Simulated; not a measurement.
Method: DFT PBE, scalar-relativistic, plane waves, PAW, and for the lanthanide a 4f-in-core norm-conserving potential. All cells share a 690 eV cutoff and Γ-centred k meshes spaced about 0.3 Å⁻¹ or finer (0.25 for metals, 2π included). No spin polarisation.

Relaxed forms of Ho2Te3:

Cell 1.

```
CELL_PARAMETERS angstrom
7.40479 0.00000 0.00000
-3.70239 6.41274 0.00000
0.00000 0.00000 3.92307
ATOMIC_POSITIONS crystal
Ho 0.33333 0.66667 0.50000
Ho 0.66667 0.33333 0.50000
Te 0.00000 0.36103 0.00000
Te 0.63897 0.63897 0.00000
Te 0.36103 0.00000 0.00000
```

Cell 2.

```
CELL_PARAMETERS angstrom
2.18136 1.25941 11.00632
-2.18136 1.25941 11.00632
0.00000 -2.51882 11.00632
ATOMIC_POSITIONS crystal
Ho 0.39397 0.39397 0.39397
Ho 0.60603 0.60603 0.60603
Te 0.00000 0.00000 0.00000
Te 0.22506 0.22506 0.22506
Te 0.77494 0.77494 0.77494
```

Cell 3.

```
CELL_PARAMETERS angstrom
4.21837 0.00000 0.00000
0.00000 4.21837 0.00000
0.00000 0.00000 8.74050
ATOMIC_POSITIONS crystal
Ho 0.50000 0.00000 0.26013
Ho 0.00000 0.50000 0.73987
Te 0.00000 0.50000 0.36968
Te 0.50000 0.00000 0.63032
Te 0.50000 0.50000 0.00000
```

Their energies and Kohn–Sham gaps, in order of energy:

| row | ΔE (meV/atom) | gap on mesh (eV) |
| --- | --- | --- |
| a | 0 | none |
| b | 15 | 1.08 |
| c | 93 | 0.75 |

Problem. Which row belongs to which cell?

Solution. Row a is cell 3, row b is cell 2, row c is cell 1. Counting Te atoms around Ho (those within 1.25 times the shortest such distance or 1.15 times the sum of covalent radii, 1.27 where that leaves under three): cell 1 (P-62m, 37.3 Å³/atom) has Ho 6; cell 2 (tetradymite type, R-3m, 36.3 Å³/atom) has Ho 6; cell 3 (P-4m2, 31.1 Å³/atom) has Ho 7.

Gaps are read on each cell's k mesh and can be smaller between its points; Kohn–Sham gaps at this level usually fall short of measured ones, and a small gap can close altogether. Weakly bound directions are ill-defined at this level, which has no dispersion term (R-3m), and this can change margins and order among such cells. These runs have no spin–orbit coupling, which can matter for Te. The zero gap of P-4m2 may come from the functional, which often closes small gaps, or the cell may be a true semimetal. With atoms moved at random, cell 1 ended within 5 meV/atom of its own energy, in a cell of lower symmetry. Other cells relaxed within their symmetry can be saddle points.

The lanthanide is trivalent by construction, without f bands, f moments or other valences.

Wall-clock times, where recorded: PBE cell relaxation (3 runs, 5 atoms), 1.9 to 3.1 min each on one thread; PBE phonon run, 12 min on 3 threads. They ran on Intel Xeon Platinum 8375C (Ice Lake). Launch command of the longest: `dft run input.yaml --threads 3 --pin off --max-ram 8448MiB --backend cpu --events-out ev --progress --plain --runs-dir out`. The times give a sense of scale, and aren't a controlled comparison. The hosts were shared with other jobs. The program was a development build.
